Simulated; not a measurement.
Computed with DFT PBE, scalar-relativistic, plane waves, PAW. Settings: cutoff 420 eV, Γ-centred meshes spaced at most about 0.3 Å⁻¹, and about 0.25 Å⁻¹ or finer for metals (2π included), Gaussian smearing. No spin polarisation in the final relaxations.

Temperature and zero-point effects are left out. All come from trial cells, and lower structures may exist.

Problem. Which of these relaxed structures of HfGe3W2 is the lowest in energy?
A. Space group Cmmm (No. 65), orthorhombic, a = 5.253 Å, b = 9.114 Å, c = 4.423 Å. Around Hf lie 6 Ge at 2.99–3.06 Å, 4 Ge at 3.43 Å and 8 W at 3.44 Å; Ge on a site of symmetry m2m is surrounded by 4 W at 2.67 Å, 2 Ge at 2.71 Å, 3 Ge at 2.99–3.14 Å and 3 Hf at 2.99–3.06 Å; Ge on a site of symmetry mmm is surrounded by 4 W at 2.63 Å, 4 Ge at 2.71 Å and 4 Hf at 3.43 Å; W is surrounded by 2 W at 2.63 Å, 6 Ge at 2.63–2.67 Å and 4 Hf at 3.44 Å.
B. Space group P6/mmm (No. 191), hexagonal, a = 5.342 Å, c = 4.247 Å. Around Hf lie 6 W at 3.08 Å and 12 Ge at 3.41 Å; Ge is surrounded by 4 W at 2.62 Å, 4 Ge at 2.67 Å and 4 Hf at 3.41 Å; W is surrounded by 6 Ge at 2.62 Å, 3 Hf at 3.08 Å and 3 W at 3.08 Å.
C. Space group Cmmm (No. 65), orthorhombic, a = 5.100 Å, b = 15.321 Å, c = 2.788 Å. Hf has 2 Hf at 2.79 Å and 8 Ge at 2.89–2.91 Å; Ge on a site of symmetry m2m has 3 W at 2.55–2.60 Å, 2 Ge at 2.79 Å and 2 Hf at 2.89 Å; Ge on a site of symmetry mmm has 2 W at 2.53 Å, 2 Ge at 2.79 Å and 4 Hf at 2.91 Å; W is surrounded by 4 Ge at 2.53–2.60 Å and 2 W at 2.79 Å.
D. Space group P4/mmm (No. 123), tetragonal, a = 3.679 Å, c = 9.948 Å. Hf is surrounded by 4 W at 2.60 Å and 8 Ge at 3.57 Å; around Ge on a site of symmetry 4mm lie 1 W at 2.44 Å and 1 Ge at 2.53 Å; Ge on a site of symmetry 4/mmm has 2 Ge at 2.53 Å and 4 W at 2.60 Å; around W on its first site lie 4 Ge at 2.60 Å; 1 more site not described.

Solution. A. It has space group Cmmm (No. 65); the next, B, with space group P6/mmm (No. 191), lies 39 meV/atom higher. Counting Ge atoms around Hf and W (those within 1.25 times the shortest such distance or 1.15 times the sum of covalent radii, 1.27 where that leaves under three; a plus sign parts nearer from farther groups), the lowest has Hf 6+4, W 6 and the next has Hf 12, W 6. Even the lowest lies +0.24 eV/atom against the elements.

Spin–orbit coupling, which can matter for Hf and W, is left out. Cells relaxed within their symmetry can be saddle points. Some structure types and database cells were kept out of the candidates from the start, so a known form may be missing.

Timing: 4 of the runs behind this (PBE cell relaxation; inputs of 6 atoms) took 2.5 to 8 min of wall time each, on one thread of Arm Neoverse V1. Launch command: `dft run input.yaml --threads 1 --pin off --max-ram 2560MiB --backend cpu --events-out ev --progress --plain --runs-dir out`. The hosts were shared, so the times are rough. The program was a development build.
